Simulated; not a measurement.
Level of theory: DFT PBE, scalar-relativistic, plane waves, PAW. All cells share a 420 eV cutoff and Γ-centred k meshes spaced at most about 0.3 Å⁻¹ (about 0.25 or finer for metals, 2π included). No spin polarisation.

Temperature and zero-point effects are left out.

Question: Order these relaxed structures of PdPtSe4 by energy, lowest first, with the energy over the lowest of them.
A.

```cif
data_structure
_symmetry_space_group_name_H-M 'C2/m'
_symmetry_Int_Tables_number 12
_cell_length_a 5.6437
_cell_length_b 7.3494
_cell_length_c 11.6417
_cell_angle_alpha 90.000
_cell_angle_beta 90.885
_cell_angle_gamma 90.000
_cell_volume 482.81
loop_
_atom_site_label
_atom_site_type_symbol
_atom_site_symmetry_multiplicity
_atom_site_Wyckoff_symbol
_atom_site_fract_x
_atom_site_fract_y
_atom_site_fract_z
_atom_site_occupancy
Pd1 Pd 2 a 0.00000 0.00000 0.00000 1
Pt1 Pt 2 b 0.50000 0.00000 0.00000 1
Se1 Se 8 j 0.49559 0.24872 0.85677 1
```

B.

```cif
data_structure
_symmetry_space_group_name_H-M 'P-3m1'
_symmetry_Int_Tables_number 164
_cell_length_a 3.7932
_cell_length_b 3.7932
_cell_length_c 10.3054
_cell_angle_alpha 90.000
_cell_angle_beta 90.000
_cell_angle_gamma 120.000
_cell_volume 128.41
loop_
_atom_site_label
_atom_site_type_symbol
_atom_site_symmetry_multiplicity
_atom_site_Wyckoff_symbol
_atom_site_fract_x
_atom_site_fract_y
_atom_site_fract_z
_atom_site_occupancy
Pd1 Pd 1 b 0.00000 0.00000 0.50000 1
Pt1 Pt 1 a 0.00000 0.00000 0.00000 1
Se1 Se 2 d 0.33333 0.66667 0.12518 1
Se2 Se 2 d 0.33333 0.66667 0.62470 1
```

C.

```cif
data_structure
_symmetry_space_group_name_H-M 'P2_1/c'
_symmetry_Int_Tables_number 14
_cell_length_a 5.7590
_cell_length_b 5.9199
_cell_length_c 9.1531
_cell_angle_alpha 90.000
_cell_angle_beta 90.583
_cell_angle_gamma 90.000
_cell_volume 312.04
loop_
_atom_site_label
_atom_site_type_symbol
_atom_site_symmetry_multiplicity
_atom_site_Wyckoff_symbol
_atom_site_fract_x
_atom_site_fract_y
_atom_site_fract_z
_atom_site_occupancy
Pd1 Pd 2 d 0.50000 0.00000 0.50000 1
Pt1 Pt 2 a 0.00000 0.50000 0.50000 1
Se1 Se 4 e 0.38784 0.87996 0.08082 1
Se2 Se 4 e 0.88817 0.62162 0.91849 1
```

Answer: B (0 meV/atom), C (34 meV/atom), A (100 meV/atom). Forms: B P-3m1; C P2_1/c; A C2/m. Counting Se atoms around Pd and Pt (those within 1.25 times the shortest such distance or 1.15 times the sum of covalent radii, 1.27 where that leaves under three): B has Pd 6, Pt 6; C has Pd 4, Pt 4; A has Pd 4, Pt 4. C holds Se–Se pairs (shortest 2.43 Å) (bonds between like non-metal atoms; other contacts aren't counted). All come from invented guesses.

Weakly bound directions are ill-defined at this level, which has no dispersion term (P-3m1, P2_1/c, C2/m), and this can change margins and order among such cells. These runs have no spin–orbit coupling, which can matter for Pt. Cells relaxed within their symmetry can be saddle points. Some candidate types were left out of the draw beforehand, so a known form may be missing.
